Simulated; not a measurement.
These are results of DFT PBE, scalar-relativistic, plane waves, PAW, not measurements. Each cell gets a short relaxation within its symmetry: 420 eV, a coarse mesh through Γ, smearing of 0.2 eV, at most 16 steps to 0.08 eV/Å and 0.8 GPa. No spin polarisation. Energies are free energies per atom, good to about 0.1 eV/atom between metallic cells, end volumes are rough, and groups of ends are read at 0.1 Å.

Two unrelaxed guesses for Al2In3Sb2P:

A.

```
CELL_PARAMETERS angstrom
4.98792 0.00000 0.00000
-2.49396 4.31966 0.00000
0.00000 0.00000 10.28597
ATOMIC_POSITIONS crystal
Al 0.33333 0.66667 0.00000
Al 0.66667 0.33333 0.00000
In 0.00000 0.00000 0.50000
In 0.00000 0.00000 0.20647
In 0.00000 0.00000 0.79353
Sb 0.33333 0.66667 0.50000
Sb 0.66667 0.33333 0.50000
P 0.00000 0.00000 0.00000
```

B.

```
CELL_PARAMETERS angstrom
4.10000 0.00000 0.00000
-2.05000 3.55070 0.00000
0.00000 0.00000 13.00000
ATOMIC_POSITIONS crystal
Al 0.66667 0.33333 0.90500
Al 0.33333 0.66667 0.09500
In 0.66667 0.33333 0.63000
In 0.00000 0.00000 0.50000
In 0.33333 0.66667 0.37000
Sb 0.66667 0.33333 0.22000
Sb 0.33333 0.66667 0.78000
P 0.00000 0.00000 0.00000
```

Question: Which is lower as given, and which after relaxing?

Answer: As given, B is lower by 0.81 eV/atom. Relaxed, B is lower by 0.57 eV/atom, so the order holds. A goes from P6/mmm at 27.7 Å³/atom to P6/mmm at 34.9 Å³/atom and gains 0.34 eV/atom. B goes from P-3m1 at 23.7 Å³/atom to P-3m1 at 24.2 Å³/atom and gains 0.10 eV/atom. The closest pair in A goes from In–P at 2.12 Å to In–P at 2.60 Å. The closest pair in B goes from Al–P at 2.67 Å to Al–P at 2.56 Å. At the end: counting P or Sb atoms around Al and In (for each partner element, those within 1.25 times its shortest distance or 1.15 times the sum of covalent radii, where it is the nearest in units of that sum or under 1.3; a plus sign parts groups by distance over the sum of covalent radii; the shortest distance is added where it exceeds 1.18 times the sum of covalent radii; a slash parts the counts of unlike sites), A has Al 3 from 3.1 Å, In 1/6 and B has Al 6, In 3/6+6 from 5.0 Å.

Spin–orbit coupling, which can matter for Sb, is left out.

Of two of the runs behind this (PBE cell relaxation; inputs of 8 atoms), the shorter took 32 s of wall time and the longer 52 s, on one thread of Intel Xeon Platinum 8488C (Sapphire Rapids). Launch command: `dft run input.yaml --threads 1 --pin off --max-ram 2560MiB --backend cpu --events-out ev --progress --plain --runs-dir out`. The hosts were shared, and the program was a development build.
